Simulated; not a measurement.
Two free-standing sheets computed with a plane-wave code: SrBr2 (2H monolayer, relaxed with r2SCAN, a = 4.345 Å); SrCl2 (1T monolayer, relaxed with r2SCAN, a = 4.432 Å). Levels count from the vacuum; they are Kohn-Sham or hybrid levels of free sheets, without interface dipoles, strain from stacking or quasiparticle shifts. All cells are non-magnetic, without nuclear motion, and some may be hypothetical.

```tsv
level	SrBr2 valence top (eV)	SrBr2 conduction bottom (eV)	SrCl2 valence top (eV)	SrCl2 conduction bottom (eV)
PBE	-7.59	-3.15	-7.96	-2.15
r2SCAN	-7.97	-3.12	-8.34	-1.73
HSE06	-8.45	-2.87	-8.93	-1.82
HSE06+SOC	-8.39	-2.87	-8.92	-1.82
PBE0	-8.84	-2.55	-9.32	-1.48
```

Work out the band offsets of the pair with HSE06+SOC.
Valence offset: -8.39 − (-8.92) = 0.53 eV, with SrBr2 on top. Conduction offset: |-2.87 − (-1.82)| = 1.05 eV, with SrBr2 lower.

Which type of alignment is that, and where do carriers collect?
Type I: both edges of SrBr2 lie inside the gap of SrCl2, so electrons and holes collect in SrBr2. All levels in the table give this type.

What is the lattice mismatch?
(4.432 − 4.345)/4.345 = +2.0 %, so a stack forms a moiré pattern or strains both layers.

Do the edges of SrCl2 straddle the water redox levels at pH 0, −4.44 and −5.67 eV?
The conduction bottom, -1.82 eV, lies 2.62 eV above H⁺/H₂, and the valence top, -8.92 eV, 3.25 eV below O₂/H₂O: yes, before overpotentials and solvation.

Only the levels marked +SOC include spin-orbit coupling.

Where an edge lies off the special points, it is a point of the mesh or the k point where a search put PBE's edge or least direct gap, reused for the other functionals, whose own edges may lie a little apart; PBE's own value is read along its path and can be a few hundredths of an eV high.

The meshes of the hybrids are coarse, so their gaps aren't converged to the digits shown.

Run times: 14 timed runs behind this (inputs of 3 atoms) needed 5.3 to 75 s of wall time each (median 24 s), on 2 threads of AMD EPYC 7R13 (Zen 3), plus one NVIDIA H100 GPU for 10 of the runs. For example: PBE band structure (2 runs), 5.3 to 13 s each on 2 threads; PBE relaxation (2 runs), 16 to 22 s each on one NVIDIA H100 GPU, with 2 threads; r2SCAN relaxation (2 runs), 18 to 26 s each on one NVIDIA H100 GPU, with 2 threads; HSE06 single point (2 runs), 38 to 47 s each on one NVIDIA H100 GPU, with 2 threads. Each time covers all that its run computed. The hosts were shared, and the program was a development build.
